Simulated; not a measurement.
# RaS: the cost of one run

Program: an electronic-structure code. Level of theory: DFT PBEsol, scalar-relativistic, plane waves, PAW. These are calculated values, not measurements.

1 further run of the same task is left out (it didn't finish).

**1. Starting point**

Symmetry: P6_3/mmc, No. 194, hexagonal system. Conventional cell: a = 5.469 Å, b = 5.469 Å, c = 6.480 Å, α = 90.00°, β = 90.00°, γ = 120.00°. Ra (site symmetry -6m2) has 5 S at 3.16 to 3.24 Å as nearest neighbours. S (site symmetry -6m2) is surrounded by 5 Ra at 3.16 to 3.24 Å.

As a file:

```xyz
4
Lattice="5.4693 0.0000 0.0000 -2.7346 4.7365 0.0000 0.0000 0.0000 6.4803" Properties=species:S:1:pos:R:3 pbc="T T T"
Ra    2.7346    1.5788    0.4057
Ra    0.0000    3.1577    3.6458
S     2.7346    1.5788    3.6458
S     0.0000    3.1577    0.4057
```

An earlier run at PBEsol left this cell at 41.968 Å³/atom and 0.00 GPa (6×6×4 mesh).

The changes: atom 1 (Ra) moved 0.02 Å along y; strain e6 = -0.01, atoms carried along.

**2. Atom 1 (Ra) moved 0.02 Å along y**

Contents of input.yaml:

```yaml
crystal:
  lattice:
    - [5.4692540113, 0.0, 0.0]
    - [-2.7346270057, 4.7365129136, 0.0]
    - [0.0, 0.0, 6.4803048162]
  atoms:
    - { symbol: Ra, position: [0.6687779245, 0.337555849, 0.0626] }
    - { symbol: Ra, position: [0.3333333333, 0.6666666667, 0.5626] }
    - { symbol: S, position: [0.6666666667, 0.3333333333, 0.5626] }
    - { symbol: S, position: [0.3333333333, 0.6666666667, 0.0626] }
basis:
  ecutwfc: 600
  ecutrho_ratio: 5
kpoints:
  mp_grid: { grid: [6, 6, 4] }
hamiltonian:
  xc: pbesol
scf:
  occupations: { method: gaussian, width: 0.05 }
output:
  forces: true
  stress: true
  eigenvalues: true
  write_density: true
  write_potential: true
  elf: true
  volumetric_format: npy
```

Started as:

```bash
dft run input.yaml --threads 4 --pin off --max-ram 4096MiB --backend cpu --events-out ev --progress --plain --runs-dir out
```

**Question.** How long does this run take on 4 threads of AMD EPYC 9R45 (Zen 5), shared host, and how much memory does it need?

About 3.2 s, with a peak of 0.98 GiB.
